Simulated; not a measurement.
Structures of Cu₃S: which is lowest?

Plane-wave DFT with scalar-relativistic PAW potentials, cutoff 420 eV, Γ-centred meshes chosen by cell and gap, Gaussian smearing with energies taken to zero width. Every cell was relaxed (cell and atoms) in a run of its own, within the symmetry of its start. Functional: PBE.

Relaxed structures (starts from databases or built by putting these elements on another compound's sites):
A. Fm-3m, 4 atoms in the computed cell, a = 5.961 Å; sites (symmetry × multiplicity) Cu -43m × 8 + m-3m × 4, S m-3m × 4; start: built
B. Pm-3m, 4 atoms in the computed cell, a = 3.706 Å; sites (symmetry × multiplicity) Cu 4/mm.m × 3, S m-3m × 1; start: built

Question: Rank them by energy. Could pressure change the order?

Answer:
| structure | group | E − E(lowest) (meV/atom) | V (Å³/atom) | gap on mesh (eV) |
| --- | --- | --- | --- | --- |
| B | Pm-3m | 0.0 | 12.72 | 0.00 |
| A | Fm-3m | 145 | 13.24 | 0.00 |

B is lowest, 145 meV/atom under A. The lowest is also the densest of these, so pressure wouldn't bring one of the others in at first order. Other structures may lie lower than all of these, and vibrations aren't counted.

Spin polarisation was left out, and a magnetic state may lie lower.

Time and hardware: of two timed runs behind this (PBE cell relaxation; inputs of 4 atoms), the shorter took 19 s of wall time and the longer 31 s, on one thread of Arm Neoverse V2. Launch command: `dft run input.yaml --threads 1 --pin off --max-ram 2560MiB --backend cpu --events-out ev --progress --plain --runs-dir out`. The hosts were shared, and the program was a development build.
